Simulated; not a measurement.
The elements of this relaxed trial crystal are hidden behind letters.

```
lattice vectors (Å)
   3.4944   -2.1045    0.0000
   3.4944    2.1045    0.0000
  -2.2760    0.0000    6.7308
fractional positions
X 0.7074 0.2914 0.7504
X 0.2914 0.7074 0.2504
X 0.3441 0.9039 0.6253
X 0.9039 0.3441 0.1253
Z 0.6150 0.0082 0.7735
Z 0.0082 0.6150 0.2735
Z 0.8600 0.4446 0.9399
Z 0.4446 0.8600 0.4399
Z 0.9620 0.1790 0.6172
Z 0.5739 0.3606 0.1688
Z 0.3606 0.5739 0.6688
Z 0.1790 0.9620 0.1172
```

Computed with an electronic-structure code, DFT PBE, scalar-relativistic, plane waves, PAW. Settings of the last relaxation (12-atom cell): 420 eV, 6×6×4 k points, Gaussian smearing of 0.02 eV, no spin polarisation.

| Property | Result |
| --- | --- |
| Space group | Cc (No. 9) |
| Conventional cell | a = 6.989 Å, b = 4.209 Å, c = 7.105 Å, β = 108.7° |
| Volume per atom | 8.25 Å³ |
| Density | 0.74 g/cm³ |
| Formation energy | −0.049 eV/atom |
| Gap on the 6×6×4 mesh of the 12-atom cell | 5.19 eV |

Energies are uncorrected and count from the elements' standard states at the same level.

Task: X is an s-block element of period 2 and Z is an s-block element of period 1. Which elements are they?

Result: X = Be, Z = H, so the formula is BeH2. Density times volume gives a mean mass of 0.74 × 8.25/1.6605 = 3.7 u per atom, and this set has 3.7 u. Among the elements that the hints allow, only these give it. Be on its first site is surrounded by 4 H at 1.43 Å; Be on its second site is surrounded by 4 H at 1.43–1.44 Å; H on its first site has 2 Be at 1.43–1.44 Å; 3 more sites not described.

Kohn–Sham gaps at this level usually fall short of measured ones. This cell was reached by moving the atoms of another relaxed cell at random and relaxing again, last within the group found; it had no such test of its own.

Wall times with 12 atoms in the input, where recorded: PBE single point, 6.9 s; PBE cell relaxation, 33 s. They ran on one thread of Arm Neoverse V1. Launch command: `dft run input.yaml --threads 1 --pin off --max-ram 2560MiB --backend cpu --events-out ev --progress --plain --runs-dir out`. The times give a sense of scale, and aren't a controlled comparison. The hosts were shared with other jobs. The program was a development build.
